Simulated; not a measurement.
# Ba on Ru(0001): change of the work function, part 3 of 5

How does one ordered layer of Ba (fcc site) change the work function of Ru(0001), and what dipole does each adsorbate carry?

Plane-wave DFT, RPBE, built-in PAW.

So far, work function, upper face (eV): step 2 (the clean slab) 4.86; step 3 (17 atoms, coverage 0.25 ML, cell 2x2) 2.05.

## (5) The slab at 0.25 ML, atoms frozen

This step: plane-wave DFT, RPBE, built-in PAW.

To see where the charge goes, the covered slab, the bare substrate and the adsorbate layer are each run at the same frozen positions and on the same grid.

input.yaml reads:

```yaml
crystal:
  lattice:
    - [5.4, 0.0, 0.0]
    - [2.7, 4.6765371804, 0.0]
    - [0.0, 0.0, 27.8666926375]
  atoms:
    - { symbol: Ru, position: [0.3333333333, 0.3333333333, 0.3229662062] }
    - { symbol: Ru, position: [0.0, 0.0, 0.3997029768] }
    - { symbol: Ru, position: [0.3341547465, 0.3341547465, 0.4777772354] }
    - { symbol: Ru, position: [-0.0035912732, -0.0035912732, 0.5532025566] }
    - { symbol: Ru, position: [0.3333333333, 0.8333333333, 0.3229662062] }
    - { symbol: Ru, position: [0.0, 0.5, 0.3997029768] }
    - { symbol: Ru, position: [0.3341547465, 0.831690507, 0.4777772354] }
    - { symbol: Ru, position: [-0.0035912732, 0.5071825463, 0.5532025566] }
    - { symbol: Ru, position: [0.8333333333, 0.3333333333, 0.3229662062] }
    - { symbol: Ru, position: [0.5, 0.0, 0.3997029768] }
    - { symbol: Ru, position: [0.831690507, 0.3341547465, 0.4777772354] }
    - { symbol: Ru, position: [0.5071825463, -0.0035912732, 0.5532025566] }
    - { symbol: Ru, position: [0.8333333333, 0.8333333333, 0.3229662062] }
    - { symbol: Ru, position: [0.5, 0.5, 0.3997029768] }
    - { symbol: Ru, position: [0.8333333333, 0.8333333333, 0.4767231088] }
    - { symbol: Ru, position: [0.5, 0.5, 0.5550525833] }
    - { symbol: Ba, position: [0.1666666667, 0.1666666667, 0.6500109325] }
kpoints:
  mp_grid: { grid: [7, 7, 1] }
hamiltonian:
  xc: rpbe
scf:
  occupations: { method: fermi_dirac, width: 0.1 }
  convergence: { dr2_threshold: 1.0e-08 }
efield:
  axis: 3
  dipole_correction: true
  ramp_position: 0.97
  ramp_width: 0.06
output:
  write_potential: true
  write_density: true
  volumetric_format: npy
```

Started as:

```sh
> dft run input.yaml --threads 4 --pin off --max-ram 6144MiB --backend cpu --events-out ev --progress --plain --runs-dir out
```

Numbers of over 12 decimals in the logs are rounded to 6 here.

The program printed:

```text
[...]
Crystal: 17 atoms, lattice volume = 703.726 Å³
Basis set: ecut = 420 eV, 13635 PW (Γ)
Bands: 160, of which v1, the nominal top of the filled ones, is band 133 counted from 1 (132 counted from 0)
Symmetry: 6 space group operations
[...]
k-points: 8 of 49 (time reversal used)
[...]
SCF iter   1: F=—  HF=-100129.239110 eV  |F-HF|=—  |Δ(HF+E_count)|=         —  Δρ=1.28e-2  dr2=2.08e1  ethr=1.77e-3  p=0.464 e·Å  D=1.19e-1 V/Å  ΔV_dip=-3.33 eV  dr2_dipole=9.73e0  V_vac-E_F(+/−)=1.49/4.81 eV  ⟨swp⟩=9.5  Hψ=5984  notcnv=0
[...]
SCF iter  13: F=-100129.034951 eV  HF=-100129.034951 eV  |F-HF|=1.69e-9  |Δ(HF+E_count)|=   7.19e-9  Δρ=5.55e-7  dr2=4.87e-9  ethr=3.76e-12  p=0.398 e·Å  D=1.02e-1 V/Å  ΔV_dip=-2.85 eV  dr2_dipole=8.30e-11  V_vac-E_F(+/−)=2.05/4.90 eV  ⟨swp⟩=3.0  Hψ=2577  notcnv=0
SCF 1 converged in 13 iterations: F = -100129.034951 eV  dr2 = 4.87e-9
[...]
WARN: The output density's exchange-correlation potential varies sharply where the density is thin. Do not read a vacuum level from v_tot or v_xc, or from such a field of the output density. On a cell that repeats whose density bears no net charge and no dipole along the vacuum's axis use v_es (v_loc + v_h of the components); under efield.dipole_correction with no amplitude use v_es + v_field, which holds any externa [...]
SCF converged after 13 iterations
Free energy (F): -100129.034951 eV
[...]
Internal energy: -100128.350096 eV  (E = F + TS)
E sigma→0 (E₀):  -100128.692523 eV
Entropy (-TS):   -0.684855 eV (-40.286 meV/atom)
Fermi energy:    5.786407 eV
Dipole field:    D = 0.102257 V/Å  (p = 0.397682 e·Å, saw-weighted, corrected)
Work function:   Φ+ = 2.0510 eV   Φ− = 4.9006 eV
[...]
--- Band table (eV; the first three rows and the last of 8) ---
  k-point 0: bands = [... 129 lower, 5.9599, 6.1526, 6.5345, 6.5345, 6.6162, 6.7665, 6.7665, 6.8142, ... 23 higher]
  k-point 1: bands = [... 129 lower, 5.9155, 5.9659, 6.2191, 6.4145, 6.4316, 6.4678, 6.5525, 6.6710, ... 23 higher]
  k-point 2: bands = [... 129 lower, 5.6062, 5.6937, 5.7610, 5.8058, 5.9654, 6.0972, 6.1104, 6.1877, ... 23 higher]
  k-point 7: bands = [... 129 lower, 5.2390, 5.3546, 5.3857, 5.4797, 5.5718, 5.6037, 6.0042, 6.0304, ... 23 higher]
```

The job ended after 85 s (4 threads of Arm Neoverse N1, shared host; peak memory 2.6 GiB; 5.4 min of CPU time).

Reading the cycles: dr2 is the Hartree energy of the density residual (eV), the measure of convergence; HF is the Harris–Foulkes estimate of the energy, which meets the free energy F at convergence.

This step gave:

* energy at zero smearing: -100128.6925 eV
* work function, upper face: 2.051 eV
* dipole along the normal: 0.3977 e·Å
* step between the vacuum levels: -2.850 eV

The work function of the upper face is 2.05 eV.

## (6) The substrate of the 0.25 ML cell alone

System of this step: Ba/Ru(0001), substrate alone, atoms held. The cell holds 16 atoms: 16 Ru. Cell: a = 5.400 Å, b = 5.400 Å, c = 27.867 Å, α = 90.0°, β = 90.0°, γ = 60.0°. Vacuum lies along c.

The second part, atoms unmoved.

input.yaml, as its differences from that of step 5:

```diff
@@ -22,3 +22,2 @@
     - { symbol: Ru, position: [0.5, 0.5, 0.5550525833] }
-    - { symbol: Ba, position: [0.1666666667, 0.1666666667, 0.6500109325] }
 kpoints:
```

The program printed:

```text
[...]
Crystal: 16 atoms, lattice volume = 703.726 Å³
Basis set: ecut = 420 eV, 13635 PW (Γ)
Bands: 154, of which v1, the nominal top of the filled ones, is band 128 counted from 1 (127 counted from 0)
Symmetry: 6 space group operations
[...]
k-points: 8 of 49 (time reversal used)
[...]
SCF iter   1: F=—  HF=-94168.195850 eV  |F-HF|=—  |Δ(HF+E_count)|=         —  Δρ=6.97e-3  dr2=9.55e-1  ethr=1.77e-3  p=0.005 e·Å  D=1.39e-3 V/Å  ΔV_dip=-0.04 eV  dr2_dipole=2.79e-4  V_vac-E_F(+/−)=4.64/4.68 eV  ⟨swp⟩=7.9  Hψ=5072  notcnv=0
[...]
SCF iter   9: F=-94168.195215 eV  HF=-94168.195215 eV  |F-HF|=1.63e-9  |Δ(HF+E_count)|=   1.42e-7  Δρ=9.00e-7  dr2=4.55e-9  ethr=3.91e-12  p=0.001 e·Å  D=3.67e-4 V/Å  ΔV_dip=-0.01 eV  dr2_dipole=1.32e-12  V_vac-E_F(+/−)=4.90/4.91 eV  ⟨swp⟩=5.4  Hψ=3843  notcnv=0
SCF 1 converged in 9 iterations: F = -94168.195215 eV  dr2 = 4.55e-9
[...]
SCF converged after 9 iterations
Free energy (F): -94168.195215 eV
[...]
Internal energy: -94167.531532 eV  (E = F + TS)
E sigma→0 (E₀):  -94167.863373 eV
Entropy (-TS):   -0.663682 eV (-41.480 meV/atom)
Fermi energy:    3.950551 eV
Dipole field:    D = 0.000368 V/Å  (p = 0.001431 e·Å, saw-weighted, corrected)
Work function:   Φ+ = 4.8956 eV   Φ− = 4.9058 eV
[...]
--- Band table (eV; the first three rows and the last of 8) ---
  k-point 0: bands = [... 124 lower, 4.1518, 4.1518, 4.9070, 4.9070, 4.9940, 5.0050, 5.0050, 5.0887, ... 22 higher]
  k-point 1: bands = [... 124 lower, 4.0837, 4.0868, 4.3520, 4.7212, 4.7326, 4.8375, 4.8961, 4.9374, ... 22 higher]
  k-point 2: bands = [... 124 lower, 3.8247, 3.8254, 3.8682, 3.9839, 4.0437, 4.4873, 4.4982, 4.5432, ... 22 higher]
  k-point 7: bands = [... 124 lower, 3.3413, 3.5257, 3.6082, 3.6097, 3.6813, 3.8875, 3.9149, 4.1780, ... 22 higher]
```

It took 62 s on 4 threads; peak memory 2.5 GiB; 3.9 min of CPU time.

Numbers from this step:

```
energy at zero smearing   : -94167.8634 eV
work function, upper face : 4.896 eV
dipole along the normal   : 0.001431 e·Å
```

The work function of the upper face is 4.90 eV.

## (7) The adsorbate layer of the 0.25 ML cell alone

System of this step: Ba/Ru(0001), adsorbate layer alone, atoms held. The cell holds 1 atom: 1 Ba. Cell: a = 5.400 Å, b = 5.400 Å, c = 27.867 Å, α = 90.0°, β = 90.0°, γ = 60.0°. Vacuum lies along c.

The third part; a free layer of atoms may carry a moment, so spin is on.

input.yaml, the sections that differ from step 6:

```yaml
crystal:
  lattice:
    - [5.4, 0.0, 0.0]
    - [2.7, 4.6765371804, 0.0]
    - [0.0, 0.0, 27.8666926375]
  atoms:
    - { symbol: Ba, position: [0.1666666667, 0.1666666667, 0.6500109325], spin: 1.0 }
magnetization:
  spin_polarized: true
# kpoints, hamiltonian, scf, efield, output: as in step 6
```

The program printed:

```text
[...]
Crystal: 1 atoms, lattice volume = 703.726 Å³
Basis set: ecut = 420 eV, 13635 PW (Γ)
Bands: 10, of which v1, the nominal top of the filled ones, is band 5 counted from 1 (4 counted from 0)
Symmetry: 12 space group operations
k-points: 8 of 49
[...]
Starting moments: Σ|m| = 1 μB on 1 of 1 site
[...]
SCF iter   1: F=—  HF=-5958.259734 eV  |F-HF|=—  |Δ(HF+E_count)|=         —  Δρ=4.88e-3 (↑4.69e-3 ↓4.88e-3)  dr2=3.18e-1  dr2_m=1.33e-1  M=0.199 μB ∫|m|=0.200 μB  β_m=0.30  ethr=2.82e-3  p=0.000 e·Å  D=1.05e-8 V/Å  ΔV_dip=-0.00 eV  dr2_dipole=1.95e-13  V_vac-E_F(+/−)=2.99/2.99 eV  ⟨swp⟩=1.1  Hψ=2305  notcnv=0
[...]
spin=Collinear: LDOS preconditioning applied to the charge; magnetization (m = ρ↑ − ρ↓) channel mixes plain (no charge-response kernel on spin).
SCF iter   2: F=—  HF=-5958.298483 eV  |F-HF|=—  |Δ(HF+E_count)|=   3.87e-2  Δρ=3.54e-3 (↑3.33e-3 ↓3.54e-3)  dr2=1.91e-1  dr2_m=6.79e-2  M=0.168 μB ∫|m|=0.169 μB  β_m=0.30  ethr=2.82e-3  p=0.000 e·Å  D=3.37e-6 V/Å  ΔV_dip=-0.00 eV  dr2_dipole=1.10e-9  V_vac-E_F(+/−)=2.82/2.82 eV  ⟨swp⟩=1.0  Hψ=160  notcnv=0  κ⁻¹=1.0e0(r=1)
[...]
SCF iter   7: F=—  HF=-5958.344842 eV  |F-HF|=—  |Δ(HF+E_count)|=   2.41e-3  Δρ=6.26e-4 (↑6.26e-4 ↓6.24e-4)  dr2=1.87e-5  dr2_m=2.52e-3  M=0.074 μB ∫|m|=0.076 μB  β_m=0.46  ethr=1.36e-6  p=-0.000 e·Å  D=-1.39e-6 V/Å  ΔV_dip=0.00 eV  dr2_dipole=3.65e-10  V_vac-E_F(+/−)=2.26/2.26 eV  ⟨swp⟩=2.0  Hψ=273  notcnv=0
[...]
spin-set hold released at iteration 7 (site moments contracting): the magnetisation degrees of freedom join the quasi-Newton model from the next iteration; the mixer history was flushed
SCF iter   8: F=—  HF=-5958.346565 eV  |F-HF|=—  |Δ(HF+E_count)|=   1.72e-3  Δρ=3.64e-4 (↑3.64e-4 ↓3.62e-4)  dr2=9.84e-6  dr2_m=8.48e-4  M=0.059 μB ∫|m|=0.061 μB  β_m=0.54  ethr=1.87e-7  p=-0.000 e·Å  D=-5.46e-7 V/Å  ΔV_dip=0.00 eV  dr2_dipole=1.94e-10  V_vac-E_F(+/−)=2.25/2.25 eV  ⟨swp⟩=2.0  Hψ=290  notcnv=0
density mixer auto → msr1: a metal under ldos (density of states about μ 2.07 of a free-electron gas's, 10 screened modes)
SCF iter   9: F=—  HF=-5958.347795 eV  |F-HF|=—  |Δ(HF+E_count)|=   1.23e-3  Δρ=4.43e-5 (↑4.43e-5 ↓4.35e-5)  dr2=9.65e-7  dr2_m=1.23e-5  M=0.027 μB ∫|m|=0.031 μB  β_m=0.77  ethr=9.84e-8  p=0.000 e·Å  D=1.34e-6 V/Å  ΔV_dip=-0.00 eV  dr2_dipole=1.71e-11  V_vac-E_F(+/−)=2.25/2.25 eV  ⟨swp⟩=2.8  Hψ=323  notcnv=0
[...]
SCF iter  16: F=-5958.347978 eV  HF=-5958.347978 eV  |F-HF|=3.64e-12  |Δ(HF+E_count)|=  7.62e-10  Δρ=9.46e-9 (↑9.46e-9 ↓7.88e-9)  dr2=3.48e-12  dr2_m=1.99e-13  M=-0.000 μB ∫|m|=0.000 μB  ethr=1.00e-12  p=0.000 e·Å  D=2.92e-6 V/Å  ΔV_dip=-0.00 eV  dr2_dipole=1.88e-13  V_vac-E_F(+/−)=2.25/2.25 eV  ⟨swp⟩=3.2  Hψ=328  notcnv=0
SCF 1 converged in 16 iterations: F = -5958.347978 eV  dr2 = 3.48e-12
[...]
WARN: the starting moments were not kept: the SCF closed with an absolute magnetisation of 6.2e-6 μB, where they sum to 1 μB in size (1 site). That is at most 0.1 of that sum. Measured as dr2_m measures the in/out step, that magnetisation stands 7.5e-13 eV from none, at or under the dr2_threshold of 1.0e-8 eV: it is no larger than a step whose dr2_m would equal this threshold. The system may hold no moment; this SCF  [...]
[...]
SCF converged after 16 iterations
Magnetization: -0.0000 μB (5.0000 up, 5.0000 down)
Absolute magnetization: 0.0000 μB (∫|ρ↑−ρ↓|, with the PAW one-centre terms)
[...]
Per-site moments (μB) at R_I (Å): [(3.963409440438972e-7, 2.227500)]
Free energy (F): -5958.347978 eV
[...]
Internal energy: -5958.272006 eV  (E = F + TS)
E sigma→0 (E₀):  -5958.309992 eV
Entropy (-TS):   -0.075973 eV (-75.973 meV/atom)
Fermi energy:    -1.398918 eV
Dipole field:    D = 0.000003 V/Å  (p = 0.000013 e·Å, saw-weighted, corrected)
Work function:   Φ+ = 2.2532 eV   Φ− = 2.2533 eV
[...]
--- Band table (eV; the first three rows and the last of 16) ---
[...]
```

Elapsed: 13 s, on 4 threads; peak memory 0.86 GiB.

This step gave:

```yaml
energy_at_zero_smearing: -5958.3100 eV
dipole_along_the_normal: 1.26e-5 e·Å
```

At this spacing and smearing the free layer keeps no moment.

## (8) Where the charge went at 0.25 ML

This step: plane-wave DFT, RPBE, built-in PAW; density difference on adsorption.

The densities of the parts are taken from that of the whole and averaged over planes; the first moment of what is left gives the step in the potential.

Numbers from this step:

- largest charge moved: 0.01311 e/Å²
- potential step from the moved charge: -2.839 eV

The electron density difference oscillates, so the rows of the table below give means over windows of 1 Å about each position, cut where the curve ends. Its maxima inside the range that stand out by 2 % of the span (Å: e/Å³): 12.9: 0.00259, 13.6: 0.00207, 14.7: 4.0e-4, 15.4: 0.00250, 16.5: 0.0225. Its minima: 11.3: -4.2e-4, 13.4: -0.00323, 14.2: -0.00138, 15.1: -0.00680, 15.8: -0.0122, 18.1: -0.00908.

Planar mean, whole system less its parts. The electron density difference by z; means over each step:

```
z (Å)  electron density difference (e/Å³)
    4                             -4.9e-7
    5                             -3.8e-6
    6                             -2.0e-5
    7                             -4.6e-5
    8                              1.1e-4
    9                             -3.1e-5
   10                              5.0e-5
   11                             -2.0e-4
   12                             -1.6e-4
   13                             -3.1e-5
   14                             -7.2e-5
   15                            -0.00159
   16                             0.00282
   17                              0.0117
   18                            -0.00807
   19                            -0.00321
   20                            -0.00131
   21                             -1.7e-4
   22                              1.0e-4
   23                              6.2e-5
   24                              2.2e-5
   25                              5.9e-6
   26                              1.4e-6
```

Planar mean, whole system less its parts. Electrons moved below z against z:

```
z (Å)  electrons moved below z (e/Å²)
    4                         -1.9e-7
    5                         -1.8e-6
    6                         -1.2e-5
    7                         -5.4e-5
    8                         -7.9e-6
    9                          2.4e-5
   10                          5.8e-5
   11                         -7.6e-6
   12                         -1.9e-4
   13                          5.2e-4
   14                          6.8e-5
   15                        -0.00109
   16                        -0.00550
   17                          0.0117
   18                         0.00822
   19                         0.00177
   20                          4.2e-4
   21                         -2.1e-4
   22                         -1.3e-4
   23                         -4.9e-5
   24                         -1.4e-5
   25                         -3.0e-6
   26                         -4.2e-7
```

(Part 3 of 5 ends here.)

[Logs are printed without paths, hosts, clocks, repeated set-up lines and the standing remarks that a program may print on its own settings, such as how far it seeks lower states.]

[Hosts, paths, dates, database ids (printed as entryN), source tags and the programs' standing remarks are cut or masked in the printed files.]

[Maps of the electrostatic potential energy from the program leave out the sawtooth potential of an applied field or a dipole correction, so their vacuum need not be flat; planar profiles and work functions include it.]
